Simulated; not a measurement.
Theory: DFT PBE, scalar-relativistic, plane waves, PAW, and for the lanthanide a 4f-in-core norm-conserving potential. Settings: cutoff 660 eV, Γ-centred meshes spaced at most about 0.3 Å⁻¹, and about 0.25 Å⁻¹ or finer for metals (2π included), Gaussian smearing. No spin polarisation.

Energies over the elements count from the elements' standard structures at the same level, with no fitted energy shifts.

Temperature and zero-point effects are left out. The comparison covers the computed candidates alone. These runs have no spin–orbit coupling, which can matter for Pb.

A search for PrPb5 gave 6 distinct relaxed structures. Coordination counts all near atoms (those within 1.25 times the shortest distance at each site; a plus sign parts nearer from farther groups; a slash parts the counts of unlike sites). Cells relaxed within their symmetry can be saddle points.

Problem. What is the best candidate for PrPb5?

Solution. The one with space group P6/mmm (No. 191), reached from: random cell. It has a = 5.655 Å, c = 6.834 Å, 31.5 Å³/atom, no gap on the mesh. Around Pr lie 2 Pb at 3.42 Å and 12 Pb at 3.71 Å; around Pb on a site of symmetry 3m lie 8 Pb at 3.26–3.66 Å and 3 Pr at 3.71 Å; around Pb on a site of symmetry 6/mmm lie 2 Pr at 3.42 Å and 12 Pb at 3.66 Å. Its energy over the elements is −0.18 eV/atom. It lies below the elements, which doesn't yet make it stable against other compounds or structures. An observed structure of this formula, if there is one, may be missing.

```yaml
crystal:
  lattice:
    - [5.65485, 0.00000, 0.00000]
    - [-2.82742, 4.89724, 0.00000]
    - [0.00000, 0.00000, 6.83380]
  atoms:
    - { symbol: Pr, position: [0.00000, 0.00000, 0.50000] }
    - { symbol: Pb, position: [0.33333, 0.66667, 0.75689] }
    - { symbol: Pb, position: [0.66667, 0.33333, 0.75689] }
    - { symbol: Pb, position: [0.66667, 0.33333, 0.24311] }
    - { symbol: Pb, position: [0.33333, 0.66667, 0.24311] }
    - { symbol: Pb, position: [0.00000, 0.00000, 0.00000] }
```

Problem. How much higher is the P6/mmm structure with 34.5 Å³/atom and coordination Pr 6+12, Pb 8/12 (reached from: EuAu5 type (P6/mmm))?

Solution. 188 meV/atom. It has the CaCu5 type. It has no gap on its mesh.

Problem. How much higher is the R-3m structure with 38.3 Å³/atom and coordination Pr 8, Pb 4+3/8 (reached from: random cell)?

Solution. 230 meV/atom. It has no gap on its mesh.

Some candidate types were left out of the draw beforehand, so a known form may be missing.

The lanthanide is trivalent by construction, without f bands, f moments or other valences. The reference runs of the other elements, and any phases without the lanthanide, used 420 eV, which shifts energies against them by under 10 meV/atom. The lanthanide's reference is the lowest of its hcp, dhcp and fcc cells.
